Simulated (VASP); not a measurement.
**CsI (distorted CsCl), PBE single-point calculation: the unnamed code's output and VASP's**

```
Cs I
1.0
     4.63480    0.10630   -0.02510
     0.10630    4.79660   -0.07590
    -0.02510   -0.07590    4.74350
Cs I
1 1
Direct
  0.00860 0.99440 0.97050
  0.48530 0.54080 0.54100
```

The unnamed code printed

```
SCF 1 converged in 6 iterations: F = -13186.690014 eV  dr2 = 3.26e-9
  greatest PAW one-centre occupation: 0.999 electrons in one spin orbital (limit 2), on the I atom at site 1 (counted from 0), in its partial waves of l = 2
SCF converged after 6 iterations
Free energy (F): -13186.690014 eV
Harris-Foulkes:  -13186.690014 eV  (|F-HF|=3.22e-9)
Internal energy: -13186.690014 eV  (E = F + TS)
E sigma→0 (E₀):  -13186.690014 eV
Fermi energy:    4.912480 eV
--- Per-component energies (eV) ---
  E_band       = -456.382796
  E_kinetic    = 331.204604
  E_local      = -2578.277489  (includes V_loc(G=0)·N_el)
  E_nonlocal   = -60.086537
  E_hartree    = 1272.460301
  E_xc         = -302.724794
  E_vxc        = -255.483555  (∫ρ·V_xc dr)
  E_paw        = -9883.734339  (= ΣΔE_a)
  E_vpaw       = -438.660823  (= ΣTr[D̂ρ^β])
  E_aug_tail   = -0.000010  (compensation charges beyond the density's cutoff)
  E_ewald      = -1965.531749
  E_smearing   = -0.000000  (= −TS)
  E_closure    = -0.000000  (closes the sum)
  Σ components = -13186.690014   (vs F -13186.690014, Δ=0.00e0)
--- Forces (eV/Å), atoms counted from 1 ---
  atom   1  Cs    -0.10871930     0.18452655     0.20163055
  atom   2  I      0.10872621    -0.18455022    -0.20166235
  max |Σ_I F_I| component: 3.18e-5 eV/Å
--- Stress (GPa, compression-positive) ---
        0.532484      -0.336614      -0.270884
       -0.336614      -0.065947       0.483143
       -0.270884       0.483143       0.076817
  P = ⅓ Tr σ = 0.1811 GPa (1.811 kbar)
--- Band table (eV; the first three rows and the last of 36) ---
  k-point 0: bands = ["-39.7147", "-39.7137", "-39.7117", "-39.7095", "-39.7079", "-17.3586", "-7.4303", "-4.0949", "-4.0805", "-4.0678", "2.9152", "2.9534", "3.0685", "6.7002", "7.4954", "7.5951", "10.5484"]
  k-point 1: bands = ["-39.7147", "-39.7137", "-39.7117", "-39.7095", "-39.7079", "-17.3512", "-7.4300", "-4.1461", "-4.0713", "-4.0494", "2.2907", "2.8793", "3.0341", "7.6703", "7.8204", "8.5603", "10.4558"]
  k-point 2: bands = ["-39.7147", "-39.7137", "-39.7117", "-39.7095", "-39.7079", "-17.3437", "-7.4313", "-4.1971", "-4.0535", "-4.0313", "1.7972", "2.8214", "3.0089", "8.2362", "9.1085", "9.4330", "9.8177"]
  k-point 35: bands = ["-39.7147", "-39.7136", "-39.7118", "-39.7095", "-39.7077", "-17.3138", "-7.2288", "-4.3198", "-4.2714", "-4.2539", "2.0341", "2.0454", "2.0939", "9.5311", "9.8060", "9.9325", "10.4451"]
```

Datasets and cutoffs are each program's own. VASP's cell holds 16 valence electrons and the unnamed code's 26. The unnamed code's stress includes a Pulay correction; VASP's doesn't.

Q: What does VASP give for the same cell and level of theory?

A: gap between bands v and c on the k mesh 3.57 eV; least direct gap on the k mesh 3.62 eV; pressure 0.2 GPa; largest force 0.30 eV/Å.

From OUTCAR

```
k-points           NKPTS =     36   k-points in BZ     NKDIM =     36   number of bands    NBANDS=     15

   NELECT =      16.0000    total number of electrons

   dimension x,y,z NGX =    36 NGY =   36 NGZ =   36
   dimension x,y,z NGXF=    72 NGYF=   72 NGZF=   72

  energy-cutoff  :      520.00
  volume of cell :      105.37
      direct lattice vectors                 reciprocal lattice vectors
     4.634800000  0.106300000 -0.025100000     0.215874151 -0.004767234  0.001066008
     0.106300000  4.796600000 -0.075900000    -0.004767234  0.208639083  0.003313176
    -0.025100000 -0.075900000  4.743500000     0.001066008  0.003313176  0.210873454

 k-points in reciprocal lattice and weights: KPOINTS created by Atomic Simulation Env
   0.00000000  0.00000000  0.00000000       0.016
   0.25000000  0.00000000  0.00000000       0.031
   0.50000000  0.00000000  0.00000000       0.016
  -0.00000000  0.25000000  0.00000000       0.031
   0.25000000  0.25000000  0.00000000       0.031
   0.50000000  0.25000000  0.00000000       0.031
  -0.25000000  0.25000000 -0.00000000       0.031
  -0.00000000  0.50000000  0.00000000       0.016
   ...

 E-fermi :   0.6909

 k-point     1 :       0.0000    0.0000    0.0000
  band No.  band energies     occupation
      1     -20.2432      2.00000
      2     -10.2995      2.00000
      3      -6.9753      2.00000
      4      -6.9617      2.00000
      5      -6.9491      2.00000
      6       0.0469      2.00000
      7       0.0855      2.00000
      8       0.2009      2.00000
      9       3.8243      0.00000
     10       4.6185      0.00000
     11       4.7191      0.00000
     12       7.6667      0.00000
     13       7.7207      0.00000
     14       8.0616      0.00000
     15       9.7847      0.00000

 k-point     2 :       0.2500    0.0000    0.0000
  band No.  band energies     occupation
      1     -20.2333      2.00000
      2     -10.2949      2.00000
      3      -7.0410      2.00000
      4      -6.9500      2.00000
      5      -6.9382      2.00000
      6      -0.5443      2.00000
      7       0.0121      2.00000
      8       0.0769      2.00000
      9       4.8377      0.00000
     10       4.9666      0.00000
     11       5.6684      0.00000
     12       7.4683      0.00000
     13       7.6697      0.00000
     14       8.0421      0.00000
     15       8.4104      0.00000

 k-point     3 :       0.5000    0.0000    0.0000
  band No.  band energies     occupation
      1     -20.2233      2.00000
      2     -10.2927      2.00000
      3      -7.1052      2.00000
      4      -6.9356      2.00000
      5      -6.9192      2.00000
      6      -1.0845      2.00000
      7      -0.0562      2.00000
      8       0.0795      2.00000
      9       5.4356      0.00000
     10       6.2169      0.00000
     11       6.4634      0.00000
     12       6.6396      0.00000
     13       7.9852      0.00000
     14       8.1938      0.00000
     15       8.3758      0.00000

 k-point     4 :      -0.0000    0.2500    0.0000
  band No.  band energies     occupation
      1     -20.2365      2.00000
      2     -10.3060      2.00000
      3      -7.0194      2.00000
      4      -6.9434      2.00000
      5      -6.9301      2.00000
      6      -0.5882      2.00000
      7       0.0555      2.00000
      8       0.1466      2.00000
      9       4.8448      0.00000
     10       4.9407      0.00000
     11       5.5470      0.00000
     12       7.5583      0.00000
     13       7.7158      0.00000
     14       8.1834      0.00000
     15       8.3823      0.00000

 k-point     5 :       0.2500    0.2500    0.0000
  band No.  band energies     occupation
      1     -20.2271      2.00000
      2     -10.2621      2.00000
      3      -7.1078      2.00000
      4      -7.0125      2.00000
      5      -6.9314      2.00000
      6      -0.5496      2.00000
      7      -0.2349      2.00000
      8       0.1091      2.00000
      9       5.0678      0.00000
     10       5.3187      0.00000
     11       6.1162      0.00000
     12       6.9212      0.00000
     13       7.3457      0.00000
     14       7.9184      0.00000
     15       8.6698      0.00000

 k-point     6 :       0.5000    0.2500    0.0000
  band No.  band energies     occupation
      1     -20.2174      2.00000
      2     -10.2340      2.00000
      3      -7.1813      2.00000
      4      -7.0660      2.00000
      5      -6.9162      2.00000
      6      -0.8312      2.00000
      7      -0.2950      2.00000
      8       0.1294      2.00000
      9       5.1014      0.00000
     10       5.5927      0.00000
     11       6.7457      0.00000
     12       6.9393      0.00000
     13       7.2020      0.00000
     14       8.0206      0.00000
     15       9.0430      0.00000

 ...

  Total        0.3688738     -0.0267699      0.0666190     -0.2261821      0.3239162     -0.1809617
  in kB        5.6087572     -0.4070381      1.0129481     -3.4391176      4.9251729     -2.7515371
  external PRESSURE =       2.0715557 kB  Pullay stress =       0.0000000 kB

 POSITION                                       TOTAL-FORCE (eV/Angst)
 -----------------------------------------------------------------------------------
      0.12120      4.69699      4.52788        -0.110690      0.188116      0.205571
      2.29318      2.60453      2.51301         0.110690     -0.188116     -0.205571
 -----------------------------------------------------------------------------------
    total drift:                               -0.000198      0.000173      0.000061

  FREE ENERGIE OF THE ION-ELECTRON SYSTEM (eV)
  ---------------------------------------------------
  free  energy   TOTEN  =        -5.3792555984 eV

  energy  without entropy=       -5.3792555984  energy(sigma->0) =       -5.37925560
```

The PBE single point behind this (2 atoms in its input) took 39 s on one MPI rank of Intel Xeon Platinum 8488C. Launch command: `mpirun -np 1 vasp_std`. The host was shared with other jobs.
